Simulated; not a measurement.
# SiTe2: a single-point run

Aim: a sound single-point run of SiTe2. The structure is shown as the input types it. The cell is built on a prototype (3R-MoS2 type) and needn't be the phase found in nature.

Method: density functional or hybrid calculation with the settings of its input, plane waves (as first typed).

2 further runs of the same task are left out: 2 that didn't finish.

### Step 1. The starting structure

The structure is trigonal, space group R3m (No. 160). Conventional cell: a = 3.857 Å, b = 3.857 Å, c = 18.124 Å, α = 90.00°, β = 90.00°, γ = 120.00°. Around Si (site symmetry 3m) lie 6 Te at 2.82 to 2.86 Å. Te (site symmetry 3m) is surrounded by 3 Si at 2.86 Å. Around Te (site symmetry 3m) lie 3 Si at 2.82 Å.

Structure file:

```xyz
3
Lattice="1.9287 1.1135 6.0413 -1.9287 1.1135 6.0413 0.0000 -2.2270 6.0413" Properties=species:S:1:pos:R:3 pbc="T T T"
Si    0.0000    0.0000   -0.0223
Te    0.0000    0.0000    7.8083
Te    0.0000    0.0000    4.2966
```

### Step 2. The calculation

input.yaml

```yaml
crystal:
  lattice:
    - [1.9286588714, 1.1135117186, 6.0412807703]
    - [-1.9286588714, 1.1135117186, 6.0412807703]
    - [0.0, -2.2270234371, 6.0412807703]
  atoms:
    - { symbol: Si, position: [-0.0012317406, -0.0012317406, -0.0012317406] }
    - { symbol: Te, position: [0.4308317628, 0.4308317628, 0.4308317628] }
    - { symbol: Te, position: [0.2370666445, 0.2370666445, 0.2370666445] }
kpoints:
  mp_grid: { grid: [6, 6, 6] }
hamiltonian:
  xc: pbe
scf:
  occupations: { method: fermi_dirac, width: 0.02 }
  n_extra_bands: 4
  mixing: { beta: 1.9 }
  max_iter: 74
output:
  forces: true
  stress: true
  eigenvalues: true
```

Command:

```console
$ dft run input.yaml --threads 4 --pin off --max-ram 3686MiB --backend cpu --events-out ev --progress --plain --runs-dir out
```

Output:

```text
Error: invalid value for `scf.mixing.beta`: must be finite and in (0, 1]; got 1.9
```

Wall time 0.03 s (4 threads of Arm Neoverse N1, shared host); peak memory 0.031 GiB.

### Step 3. Diagnosis

Nothing was computed: the input was turned down at the start. The line that matters: «invalid value for `scf.mixing.beta`: must be finite and in (0, 1]; got 1.9»

In the input, scf.mixing.beta is 1.9. A value lies outside the range that the key allows.

Remedy: delete scf.mixing.beta (the default then holds).

### Step 4. The mended run

Other changes include scf.max_iter, output requests.

Changes to input.yaml since step 2:

```diff
@@ -16,4 +16,2 @@
   n_extra_bands: 4
-  mixing: { beta: 1.9 }
-  max_iter: 74
 output:
@@ -22 +20,5 @@
   eigenvalues: true
+  write_density: true
+  write_potential: true
+  elf: true
+  volumetric_format: npy
```

Command:

```console
$ dft run input.yaml --threads 4 --pin off --max-ram 3686MiB --backend cpu --events-out ev --progress --plain --runs-dir out
```

From the output:

```text
[...]
Basis set: ecut = 420 eV, 1521 PW (Γ), FFT grids on a1−a2, a2, −a2+a3, exchange–correlation on 54×90×54 points (8 copies of the dense FFT grid, shifted against one another)
[...]
k-points: 32 of 216 (time reversal used)
[...]
SCF iter   1: F=—  HF=-14594.935104 eV  |F-HF|=—  |Δ(HF+E_count)|=         —  Δρ=2.31e-3  dr2=2.61e-3  ethr=1.77e-3  ⟨swp⟩=7.3  Hψ=3661  notcnv=0
preconditioner: auto → Kerker (q_TF=auto, 2.399 Å⁻¹)  [metal: Δε(μ)=0.043 eV  Ē_g=8.033 eV  σ=0.020 eV  W_gap=0.46  n_scr=22 (ndim 8)  ℏωp=16.8 eV  f_vac=0.000  D(μ)=1.72/eV (n_scr^D=8)]
SCF iter   2: F=—  HF=-14594.934630 eV  |F-HF|=—  |Δ(HF+E_count)|=   4.74e-4  Δρ=1.40e-3  dr2=1.03e-3  ethr=7.25e-6  ⟨swp⟩=2.2  Hψ=1645  notcnv=0  defer=1
[...]
SCF iter   6: F=—  HF=-14594.935411 eV  |F-HF|=—  |Δ(HF+E_count)|=   3.19e-7  Δρ=1.74e-5  dr2=3.68e-7  ethr=1.67e-8  ⟨swp⟩=3.0  Hψ=1283  notcnv=0  defer=1
SCF iter   7: F=-14594.935411 eV  HF=-14594.935411 eV  |F-HF|=1.06e-8  |Δ(HF+E_count)|=   3.84e-8  Δρ=5.11e-6  dr2=3.90e-8  ethr=2.78e-10  ⟨swp⟩=10.2  Hψ=5402  notcnv=0
[...]
SCF converged after 7 iterations
Free energy (F): -14594.935411 eV
[...]
E sigma→0 (E₀):  -14594.934279 eV
[...]
Fermi energy:    9.970633 eV
[...]
  P = ⅓ Tr σ = 1.1466 GPa (11.466 kbar)
[...]
```

Wall time 3.6 s (4 threads of Arm Neoverse N1, shared host); peak memory 0.42 GiB.

The maps below are laid out on this run's own conventional cell (a, b, c = 3.857, 3.857, 18.124 Å).

Density in a lattice plane of the grid's cell (edges 3.86 and 18.12 Å, at 0.000 of the third edge), which holds Si and Te.

Ten even steps from '0' (0.03 e/Å³) to '9' (13.94 e/Å³):
```
000000
000000
000000
000000
000000
000000
000000
000000
000000
000000
710001
300000
000000
000000
910001
100000
000000
000000
000000
000000
```
Columns run along the first of these edges and rows up along the second, over one cell in 6 and 20 even steps from the bottom left corner. Atoms in the plane (fractional): Si at (0.00, 1.00), Te at (0.00, 0.43), Te at (1.00, 0.24).

ELF in the same plane.

Ten even steps from '0' (0.01) to '9' (0.77):
```
786668
027772
003530
016761
027772
016861
016861
027872
027772
762226
057175
257275
235753
566666
047174
465056
324642
027772
786668
975157
```
Columns run along the first of these edges and rows up along the second, over one cell in 6 and 20 even steps from the bottom left corner. Atoms in the plane (fractional): Si at (0.00, 1.00), Te at (0.00, 0.43), Te at (1.00, 0.24).

Both are smooth fields of the valence electrons: close to the nuclei they are not physical.

The highest ELF values outside the cores: 0.82 on the Si–Te line, 0.9 Å from Si; 0.82 in the shell around Si, 0.9 Å from Si; 0.62 beside Te, off the lines to its neighbours, 1.3 Å from Te.

### Step 5. What came out

```
                           quantity                      value
                          first try                    refused
                              cause         value out of range
                         second try    converged, 7 SCF cycles
energy (zero set by the potentials)             -14594.9354 eV
                           pressure                   1.15 GPa
                    gap on the mesh  none (metal on this mesh)
                      largest force                 0.077 eV/Å
```

The mended input goes through in 7 SCF cycles. The largest force in the second run is 0.077 eV/Å, so the atoms are not at their relaxed places.
